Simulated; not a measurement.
**GdCu: a single-point run**

The task is a single-point run on GdCu. The structure is shown as the input types it.

Program: an electronic-structure code. Level of theory: DFT PBE, scalar-relativistic, plane waves, PAW; settings changed. These are calculated values, not measurements.

2 further runs of the same task are left out: 2 set aside as unsound or not needed. Runs told in other sessions of the task aren't counted.

## 1. The system as given

The structure is cubic, space group Pm-3m (No. 221). The conventional cell has a = 3.515 Å, b = 3.515 Å, c = 3.515 Å, α = 90.00°, β = 90.00°, γ = 90.00°. Around Gd (site symmetry m-3m) lie 8 Cu at 3.04 Å. Cu (site symmetry m-3m) is surrounded by 8 Gd at 3.04 Å.

As a file:

```cif
data_structure
_symmetry_space_group_name_H-M 'Pm-3m'
_symmetry_Int_Tables_number 221
_cell_length_a 3.5153
_cell_length_b 3.5153
_cell_length_c 3.5153
_cell_angle_alpha 90.000
_cell_angle_beta 90.000
_cell_angle_gamma 90.000
_cell_volume 43.44
loop_
_atom_site_label
_atom_site_type_symbol
_atom_site_symmetry_multiplicity
_atom_site_Wyckoff_symbol
_atom_site_fract_x
_atom_site_fract_y
_atom_site_fract_z
_atom_site_occupancy
Gd1 Gd 1 a 0.00000 0.00000 0.00000 1
Cu1 Cu 1 b 0.50000 0.50000 0.50000 1
```

## 2. Input and run

File input.yaml:

```yaml
crystal:
  lattice:
    - [3.5153126184, 0.0, 0.0]
    - [0.0, 3.5153126184, 0.0]
    - [0.0, 0.0, 3.5153126184]
  atoms:
    - { symbol: Gd, position: [0.0, 0.0, 0.0], spin: 7.63 }
    - { symbol: Cu, position: [0.5, 0.5, 0.5] }
basis:
  ecutwfc: 420
  ecutrho_ratio: 2
kpoints:
  mp_grid: { grid: [10, 10, 10] }
hamiltonian:
  xc: pbe
scf:
  occupations: { method: gaussian, width: 0.05 }
  lower_state_search: "off"
  max_iter: 60
output:
  forces: true
  eigenvalues: true
  stress: true
magnetization:
  spin_polarized: true
```

On the command line:

```bash
$ dft run input.yaml --threads 8 --pin off --max-ram 14336MiB --backend cpu --events-out ev --progress --plain --runs-dir out
```

**Question.** How will this run end, and is anything wrong with its input?

The run converged and reported no error, with warnings (cutoff below recommended). Its log warns: «basis.ecutrho_ratio = 2 (ecutrho = 840 eV) is below the records' recommended 1680 eV»

In the input, basis.ecutwfc is 420; basis.ecutrho_ratio is 2. The grid or cutoff for the density and potential is too coarse for the wavefunction basis: a density holds Fourier components up to twice the waves' wavevector.

The cure: restore the default density cutoff.

Of two timed runs behind this (inputs of 2 atoms), the shorter took 3.7 s of wall time and the longer 5.1 s, on 8 threads of Arm Neoverse V1. For example: PBE cell relaxation, 5.1 s. The hosts were shared with other jobs. The program was a development build.
